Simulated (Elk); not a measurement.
**Eigenvalues along a path: a virtual crystal with nuclear charges 37.00, 79.10**

```
cell (Å)
  3.6675 0.0000 0.0000
  0.0000 3.6675 0.0000
  0.0000 0.0000 3.6675
atom  nuclear charge  fractional position
  1  37.00  0.0000 0.0000 0.0000
  2  79.10  0.5000 0.5000 0.5000
```

The cell is a prototype at a set volume, not relaxed; it needn't be the stable phase.

Level of theory: DFT with PBE, scalar-relativistic, in Elk 11.2.3 (with local patches); a Γ-centred 10×10×10 k mesh, Fermi–Dirac smearing of 0.054 eV, R·Kmax = 7.5, lmax = 8, sphere radii Rb 2.40, Z=79.10 2.40 bohr, no spin polarisation. all-electron APW+lo with Dirac cores.

This run: nuclear charges 37 and 79.1.

Fractional nuclear charges stand for the mean of neighbouring elements (virtual-crystal approximation).

Spin–orbit coupling is left out of the bands (the Dirac cores keep it), which matters for the heavy atoms. Elk's basis wasn't converged run by run.

Path points, in fractions of the reciprocal vectors: Γ (0.000, 0.000, 0.000), X (0.000, 0.500, 0.000), M (0.500, 0.500, 0.000), R (0.500, 0.500, 0.500). The distance column jumps between branches of the path. Levels in eV from the Fermi level; bands 5 to 18, counted from the lowest band of the run. The gap is zero.

```
# k(1/Å) point b5 b6 b7 b8 b9 b10 b11 b12 b13 b14 b15 b16 b17 b18
0.000 Γ -11.67 -11.67 -11.67 -5.95 -5.31 -5.31 -4.33 -4.33 -4.33 3.96 3.96 6.93 6.93 6.93
0.171 - -11.81 -11.67 -11.67 -5.73 -5.29 -5.23 -4.33 -4.33 -4.33 3.81 3.91 6.45 6.45 6.57
0.343 - -12.15 -11.66 -11.66 -5.24 -5.16 -4.98 -4.33 -4.33 -4.31 2.97 3.79 5.60 5.60 6.61
0.514 - -12.52 -11.65 -11.65 -5.17 -4.78 -4.33 -4.33 -4.29 -4.23 1.51 3.63 4.84 4.84 7.59
0.685 - -12.79 -11.64 -11.64 -5.12 -4.58 -4.33 -4.33 -4.27 -3.17 -0.04 3.49 4.34 4.34 8.88
0.857 X -12.88 -11.63 -11.63 -5.10 -4.50 -4.33 -4.33 -4.26 -2.32 -1.06 3.44 4.17 4.17 8.83
1.028 - -12.85 -11.72 -11.62 -5.07 -4.49 -4.43 -4.36 -4.31 -2.39 -0.77 3.64 4.03 4.36 8.66
1.199 - -12.75 -11.95 -11.58 -5.06 -4.63 -4.45 -4.42 -4.39 -2.51 -0.05 3.65 4.15 4.92 8.29
1.371 - -12.63 -12.21 -11.52 -5.17 -4.85 -4.57 -4.55 -4.16 -2.59 0.90 3.08 4.66 5.78 7.92
1.542 - -12.53 -12.41 -11.48 -5.31 -4.98 -4.66 -4.66 -3.96 -2.57 1.83 2.54 4.68 6.83 7.67
1.713 M -12.49 -12.49 -11.46 -5.37 -5.03 -4.70 -4.70 -3.88 -2.52 2.30 2.30 4.46 7.59 7.59
1.915 - -12.49 -12.44 -11.49 -5.30 -4.97 -4.67 -4.62 -3.98 -2.61 1.88 2.44 4.76 6.70 7.65
2.117 - -12.45 -12.31 -11.54 -5.16 -4.80 -4.60 -4.44 -4.25 -2.96 1.52 2.79 4.86 5.75 7.84
2.319 - -12.31 -12.11 -11.60 -5.11 -4.72 -4.60 -4.51 -4.29 -3.64 2.02 3.22 4.64 5.35 8.07
2.521 - -12.06 -11.90 -11.64 -5.18 -5.00 -4.95 -4.42 -4.26 -4.23 3.19 3.59 4.66 5.60 7.49
2.723 - -11.79 -11.73 -11.66 -5.65 -5.26 -5.22 -4.36 -4.33 -4.31 3.86 3.86 5.79 6.34 7.08
2.925 Γ -11.67 -11.67 -11.67 -5.95 -5.31 -5.31 -4.33 -4.33 -4.33 3.96 3.96 6.93 6.93 6.93
3.137 - -11.78 -11.71 -11.71 -5.63 -5.23 -5.23 -4.35 -4.35 -4.29 3.87 3.87 5.57 6.71 6.71
3.349 - -12.00 -11.84 -11.84 -5.02 -5.02 -4.94 -4.39 -4.39 -4.17 3.66 3.66 4.04 6.07 6.07
3.560 - -12.16 -12.00 -12.00 -4.77 -4.77 -4.62 -4.42 -4.42 -3.78 3.13 3.13 3.56 5.77 5.77
3.772 - -12.24 -12.17 -12.17 -4.73 -4.55 -4.55 -4.37 -4.37 -3.15 2.14 2.14 3.96 6.34 6.34
3.984 - -12.31 -12.31 -12.31 -4.72 -4.45 -4.45 -4.18 -4.18 -2.48 1.09 1.09 3.56 7.47 7.47
4.196 - -12.41 -12.41 -12.40 -4.49 -4.37 -4.37 -3.96 -3.96 -1.60 0.29 0.29 1.67 8.86 8.86
4.408 R -12.44 -12.44 -12.44 -4.35 -4.35 -4.35 -3.86 -3.86 -0.42 -0.02 -0.02 -0.02 9.88 9.88
4.610 - -12.45 -12.39 -12.38 -4.47 -4.41 -4.35 -4.00 -3.91 -1.53 0.22 0.27 1.59 8.69 8.79
4.812 - -12.49 -12.25 -12.22 -4.69 -4.56 -4.36 -4.32 -4.04 -2.24 0.68 1.02 3.71 7.12 7.45
5.014 - -12.58 -12.06 -12.01 -4.81 -4.66 -4.64 -4.37 -4.19 -2.50 0.74 2.01 5.55 5.67 7.00
5.216 - -12.72 -11.85 -11.82 -4.89 -4.73 -4.59 -4.36 -4.31 -2.51 0.12 3.03 4.50 5.44 7.64
5.418 - -12.84 -11.69 -11.68 -5.05 -4.50 -4.49 -4.34 -4.31 -2.40 -0.68 3.72 3.85 4.56 8.53
5.620 X -12.88 -11.63 -11.63 -5.10 -4.50 -4.33 -4.33 -4.26 -2.32 -1.06 3.44 4.17 4.17 8.83
6.831 R -12.44 -12.44 -12.44 -4.35 -4.35 -4.35 -3.86 -3.86 -0.42 -0.02 -0.02 -0.02 9.88 9.88
7.045 - -12.45 -12.45 -12.31 -4.43 -4.41 -4.41 -4.08 -3.86 -1.56 0.27 0.27 1.74 8.08 9.56
7.259 - -12.46 -12.46 -11.99 -4.65 -4.65 -4.55 -4.55 -3.87 -2.21 1.01 1.01 4.12 6.15 8.81
7.474 - -12.48 -12.48 -11.62 -5.17 -4.91 -4.65 -4.65 -3.88 -2.45 1.87 1.87 4.90 6.80 8.00
7.688 M -12.49 -12.49 -11.46 -5.37 -5.03 -4.70 -4.70 -3.88 -2.52 2.30 2.30 4.46 7.59 7.59
```

The Elk run behind this (2 atoms in its input) took 44 s (wall time) on one thread of Arm Neoverse V1. Launch command: `OMP_NUM_THREADS=1 elk`. The host was shared with other jobs, which can slow a run.
